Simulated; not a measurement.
## Two states of VF2

```
CELL_PARAMETERS angstrom
4.89473 0.00000 0.00000
0.00000 4.89473 0.00000
0.00000 0.00000 3.21756
ATOMIC_POSITIONS crystal
V 0.00000 0.00000 0.00000
V 0.50000 0.50000 0.50000
F 0.30400 0.30400 0.00000
F 0.69600 0.69600 0.00000
F 0.80400 0.19600 0.50000
F 0.19600 0.80400 0.50000
```

Single point with PBE, with U_eff = 4.93 eV on V d (all-electron-ortho-atomic projectors). Cutoff 420 eV, PAW datasets, 5×5×7 Γ-centred k mesh, gaussian filling (width 0.0125 eV).

State A: V1 up, V2 up (collinear spin). State B: V1 up, V2 down (collinear spin).

Compare the two self-consistent states.

They are level within 1 meV an atom.

```json
{"state": "A", "free energy (meV/atom)": "0.7", "largest moment in a small sphere (μB)": "2.30", "net moment (μB/cell)": "6.00", "gap on mesh (eV)": "2.86", "pressure (GPa)": "4.9", "largest force (eV/Å)": "0.05"}
{"state": "B", "free energy (meV/atom)": "0.0", "largest moment in a small sphere (μB)": "2.29", "net moment (μB/cell)": "0.00", "gap on mesh (eV)": "3.82", "pressure (GPa)": "4.8", "largest force (eV/Å)": "0.04"}
```

Origin: a known structure type with other elements, at an estimated volume, so it need not be a known compound. Caveats: an odd or shifted mesh can miss the band edges, so this level's true gap may be smaller.

Run times: of two timed runs behind this (inputs of 6 atoms), the shorter took 45 s of wall time and the longer 56 s, on one thread (processor not recorded). The program was a development build.
